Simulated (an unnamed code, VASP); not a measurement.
# Co (twin(10-11) boundary in hcp Co): VASP beside the unnamed code, part 3 of 3

One calculation is typed for both programs; each brings its own data sets. How far apart do they land? Of the first pair: The structure shown is the start of the unnamed-code relaxation below; VASP solves that cell, so the two are compared at the walk's first step.

VASP 6.6.1 and the unnamed code.

So far. Step 4 (Side by side): The forces differ by 8.8 meV/Å r.m.s., which is 4.3 % of the r.m.s. force of 0.206 eV/Å (both taken over all components). Moments aren't recorded for both runs of this pair, so they may hold unlike magnetic states. Step 5 (unnamed code: relaxation, PBE): This is the run of step 2 again, met here at its other cell.

**6. VASP: single point, PBE, relaxed atoms in a fixed cell, pair 2**

Level of this step: PBE, spin-polarised from a ferromagnetic start; plane waves and PAW (Co) (VASP).

The same cell, functional, mesh and smearing now go to VASP, with its own data sets.

INCAR

```
SYSTEM = Co
PREC = Accurate
ENCUT = 520
EDIFF = 1E-06
NELM = 200
ISMEAR = -1
SIGMA = 0.1
LREAL = .FALSE.
ALGO = Normal
GGA = PE
NBANDS = 142
ISPIN = 2
MAGMOM = 1.89 1.83 1.74 1.74 1.71 1.69 1.73 1.71 1.74 1.71 1.71 1.73 1.7 1.71 1.7 1.72 1.74 1.71 1.81 1.86
LASPH = .TRUE.
LMAXMIX = 4
LORBIT = 11
LWAVE = .FALSE.
LCHARG = .FALSE.
ISIF = 2
GGA_COMPAT = .FALSE.
KPAR = 4
```

POSCAR

```
Co
1.0
    4.7957693491      0.0000000000      0.0000000000
    0.6544340129      2.4184179297      0.0000000000
    0.0000000000      0.0000000000     28.8887866852
Co
20
Direct
    0.6287194994      0.4773069170      0.1730775354
    0.0921061869      0.7456135733      0.1841352036
    0.4090396245      0.0871468545      0.2394235449
    0.8724263121      0.3554535107      0.2504812132
    0.1858570813      0.6987381261      0.3056014324
    0.6477651653      0.9677840841      0.3154186894
    0.9574442250      0.3129445542      0.3709651678
    0.4361925059      0.5735704138      0.3813158995
    0.7341204814      0.9246064260      0.4424021239
    0.1989485813      0.1921923761      0.4424158362
    0.4363034611      0.5735149362      0.5034622741
    0.9571635172      0.3130849081      0.5138565261
    0.6482043248      0.9675645043      0.5694009607
    0.1855724012      0.6988804661      0.5791937225
    0.8728591342      0.3552370996      0.6344258645
    0.4090802428      0.0871265453      0.6451587856
    0.0941947051      0.7445693142      0.7004902269
    0.6311605378      0.4760863978      0.7108483327
    0.3233374309      0.1299979513      0.7646955992
    0.8566041255      0.8633646040      0.7743773940
```

KPOINTS

```
Automatic mesh
0
Gamma
10 10 1
0 0 0
```

PAW data sets: Co (PBE family, release 64).

Launch:

```console
$ mpirun -np 4 vasp_std
```

Log:

```text
[banner, memory and clock lines left out]
running    4 mpi-ranks, on    1 nodes
[...]
[... a notice as in an earlier step ...]

 LDA part: xc-table for (Slater+PW92), standard interpolation
 POSCAR, INCAR and KPOINTS ok, starting setup
[...]
entering main loop
       N       E                     dE             d eps       ncg     rms          rms(c)
DAV:   1     0.152604183034E+04    0.15260E+04   -0.75088E+04 17632   0.157E+03
DAV:   2     0.238021245105E+02   -0.15022E+04   -0.13925E+04 17608   0.338E+02
DAV:   3    -0.150083761769E+03   -0.17389E+03   -0.13921E+03 17726   0.150E+02
DAV:   4    -0.158205226361E+03   -0.81215E+01   -0.79625E+01 19196   0.378E+01
[...]
DAV:  73    -0.137285757762E+03   -0.40322E-05   -0.66859E-08 11730   0.131E-03    0.961E-04
DAV:  74    -0.137285759040E+03   -0.12773E-05   -0.27025E-08 11684   0.103E-03    0.742E-04
DAV:  75    -0.137285759492E+03   -0.45211E-06   -0.10794E-08 11624   0.549E-04
   1 F= -.13728576E+03 E0= -.13693648E+03  d E =-.698556E+00  mag=    33.3249
```

From OUTCAR (step 6):

```text
  Total       -8.8410153     -7.8288847     -2.2088678      0.2955272      0.0310573     -0.1147703
  in kB      -42.2759897    -37.4361809    -10.5623699      1.4131529      0.1485100     -0.5488090
  external PRESSURE =     -30.0915135 kB  Pullay stress =       0.0000000 kB

 POSITION                                       TOTAL-FORCE (eV/Angst)
 -----------------------------------------------------------------------------------
      3.32756      1.15433      5.00000        -0.033211      0.008987      0.485216
      0.92967      1.80321      5.31944         0.107308     -0.029038      0.266545
      2.01869      0.21076      6.91666        -0.037483      0.010143     -0.320093
      4.41658      0.85964      7.23610        -0.032960      0.008919     -0.391288
      1.34861      1.68984      8.82845        -0.000854      0.000231      0.005834
      3.73988      2.34051      9.11206         0.002198     -0.000595      0.000020
      4.79648      0.75683     10.71673        -0.000796      0.000215     -0.001570
      2.46724      1.38713     11.01575         0.001625     -0.000440      0.001557
      4.12577      2.23608     12.78046        -0.003143      0.000851     -0.000658
      1.07989      0.46480     12.78086        -0.007279      0.001970      0.000609
      2.46774      1.38700     14.54441         0.001699     -0.000460     -0.003303
      4.79523      0.75717     14.84469        -0.000412      0.000111      0.001795
      3.74185      2.33998     16.44930         0.001094     -0.000296      0.002737
      1.34733      1.69019     16.73220        -0.002557      0.000692      0.001261
[...]
-----------------------------------------------------------------------------------
    total drift:                                0.000029     -0.000051      0.000792

  FREE ENERGIE OF THE ION-ELECTRON SYSTEM (eV)
  ---------------------------------------------------
  free  energy   TOTEN  =      -137.2857594917 eV

  energy  without entropy=     -136.5872038759  energy(sigma->0) =     -136.93648168

 magnetization (x)
# of ion       s       p       d       tot
------------------------------------------
    1       -0.005  -0.027   1.877   1.845
    2       -0.007  -0.034   1.822   1.782
    3       -0.014  -0.050   1.739   1.675
    4       -0.014  -0.051   1.749   1.684
    5       -0.014  -0.052   1.719   1.653
    6       -0.014  -0.052   1.694   1.629
    7       -0.012  -0.050   1.729   1.667
    8       -0.014  -0.054   1.719   1.652
    9       -0.012  -0.052   1.742   1.678
   10       -0.015  -0.055   1.710   1.640
   11       -0.014  -0.054   1.719   1.650
   12       -0.013  -0.051   1.730   1.666
   13       -0.014  -0.054   1.706   1.638
[...]
--------------------------------------------------
tot         -0.242  -0.955  34.910  33.713

[... 2 parts as in an earlier step ...]
```

**7. Side by side**

What differs besides the data sets and the points named for the pairs above, as far as they apply: the data sets hold 340 valence electrons in the unnamed code (on its PAW soft_1 files) and 180 in VASP; site moments are counted in spheres of each program's own size. Total energies have different zeros and are not compared.

Compared:

| quantity | unnamed code | VASP | difference |
| --- | --- | --- | --- |
| total moment (μB) | 33.49 | 33.32 | +0.16 |
| moment on Co1 (μB) | 1.89 | 1.84 | +0.04 |
| moment on Co20 (μB) | 1.86 | 1.82 | +0.04 |
| moment on Co2 (μB) | 1.83 | 1.78 | +0.05 |
| moment on Co19 (μB) | 1.81 | 1.76 | +0.04 |
| moment on Co4 (μB) | 1.74 | 1.68 | +0.06 |
| moment on Co9 (μB) | 1.74 | 1.68 | +0.06 |
| moment on Co3 (μB) | 1.74 | 1.68 | +0.06 |
| moment on Co17 (μB) | 1.74 | 1.68 | +0.06 |

Forces on 7 of the 20 atoms, those with the largest forces and the largest differences (eV/Å; atoms numbered as in POSCAR):

| atom | unnamed code x, y, z | VASP x, y, z |
| --- | --- | --- |
| Co1 | -0.040, 0.011, 0.461 | -0.033, 0.009, 0.485 |
| Co2 | 0.113, -0.030, 0.247 | 0.107, -0.029, 0.267 |
| Co3 | -0.042, 0.011, -0.325 | -0.037, 0.010, -0.320 |
| Co4 | -0.033, 0.009, -0.388 | -0.033, 0.009, -0.391 |
| Co17 | 0.001, 0.000, 0.000 | 0.002, -0.001, 0.013 |
| Co19 | -0.001, 0.000, 0.001 | -0.004, 0.001, -0.025 |
| Co20 | -0.001, 0.000, 0.000 | 0.004, -0.001, -0.035 |

The forces differ by 7.4 meV/Å r.m.s., which is 7.5 % of the r.m.s. force of 0.098 eV/Å (both taken over all components).

**8. What came out**

| Quantity | Value |
| --- | --- |
| r.m.s. force difference (single point, PBE, start cell, pair 1) | 4.3 % of the r.m.s. force |
| r.m.s. force difference (single point, PBE, relaxed atoms in a fixed cell, pair 2) | 7.4 meV/Å |

In words: The r.m.s. force difference is 4.3 % of the r.m.s. force (single point, PBE, start cell, pair 1), beyond the 3 % picked in this series as the mark of a large difference. The data sets hold unlike numbers of valence electrons (340 in the unnamed code and 180 in VASP), so part of the differences may come from the potentials. Such differences can come from data sets, numerical settings and the points named under the comparisons, not from the functional's error against experiment.

[Lines on the potential files, build, host, timing and source positions are cut from VASP's logs without a mark.]

[Logs are printed without paths, hosts, clocks, repeated set-up lines and the standing remarks that a program may print on its own settings, such as how far it seeks lower states.]

[Hosts, paths, dates, database ids (printed as entryN), source tags and the programs' standing remarks are cut or masked in the printed files.]

[VASP runs that did not converge can be left out without a line of their own.]
